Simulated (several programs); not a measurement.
## CsH (honeycomb monolayer) from semi-empirical methods to plane-wave DFT

CsH as a honeycomb monolayer, relaxed with r2SCAN in the unnamed code, was computed with several methods. In-plane lattice: a = 5.088 Å, b = 5.088 Å, γ = 120.0°; thickness between the outer nuclei 0.00 Å. Cs has 3 H at 2.94 Å; H has 3 Cs at 2.94 Å. The calculation is spin-unpolarised, and the structure need not be a phase that has been made.

```
Cs H
1.0
     5.08790    0.00000    0.00000
    -2.54395    4.40625    0.00000
     0.00000    0.00000   24.60000
Cs H
1 1
Cartesian
  0.0000 2.9375 8.2000
  2.5440 1.4688 8.2000
```
Two periodic directions, a and b.

Gaps and times are for a single point on this cell. Times are rough, from shared hosts (AMD EPYC 7R13 Processor; Arm Neoverse V1; NVIDIA H100 80GB HBM3), and each method has its own mesh and cell size. PM6 (MOPAC), PM7 (MOPAC), GFN1-xTB (tblite), GFN2-xTB (tblite) treat a cluster of cells at its zone centre, which samples few k points: where these miss a band edge, the gap comes out too large for that reason alone. Gaps from k meshes are read at a limited set of points (mesh, symmetry points, PBE's band edges), so each method's own least gap may be somewhat smaller. xTB and the PM methods were fitted mostly to molecules, and can miss a solid's gap by electronvolts. Minimal bases can be far off for gaps. Times of the plane-wave ladder aren't listed, since it ran on unlike processors and cards. GLLB-SC's gap includes the derivative discontinuity. d marks a direct gap, i an indirect one (no mark: not told apart), a dash a value that wasn't computed or didn't pass its checks.

```tsv
method	kind	gap (eV)	atoms computed	processor time
PM7 (MOPAC)	semi-empirical	8.51	cluster	–
PM6 (MOPAC)	semi-empirical	5.26	cluster	–
GFN1-xTB (tblite)	tight binding	2.97	cluster	–
GFN2-xTB (tblite)	tight binding	4.98	cluster	–
light PBE (260 eV and a coarse mesh)	light plane-wave	2.56 i	2	2.4 s
LDA	semilocal	2.68 i	2	–
PBE+SOC	semilocal	2.51 i	2	–
PBE	semilocal	2.56 i	2	–
r2SCAN	semilocal	3.13 i	2	–
PBE/single zeta (GPAW)	small basis	2.69 i	2	–
PBE0	hybrid	3.95 i	2	–
HSE06	hybrid	3.32 i	2	–
GLLB-SC (GPAW)	model potential	8.19	2	–
Hartree-Fock	exact exchange	6.93 i	2	–
r2SCANh	hybrid	3.60 i	2	–
HSE06+SOC	hybrid	3.27 i	2	–
```

Against HSE06 (3.32 eV) and with closed or daggered gaps left aside, the nearest gap at the points sampled is that of HSE06+SOC (-0.05 eV) and the farthest that of PM7 (MOPAC) (+5.19 eV). HSE06 is only a yardstick of convenience, and nearness to it can be luck.

Only the rows marked +SOC include spin-orbit coupling.
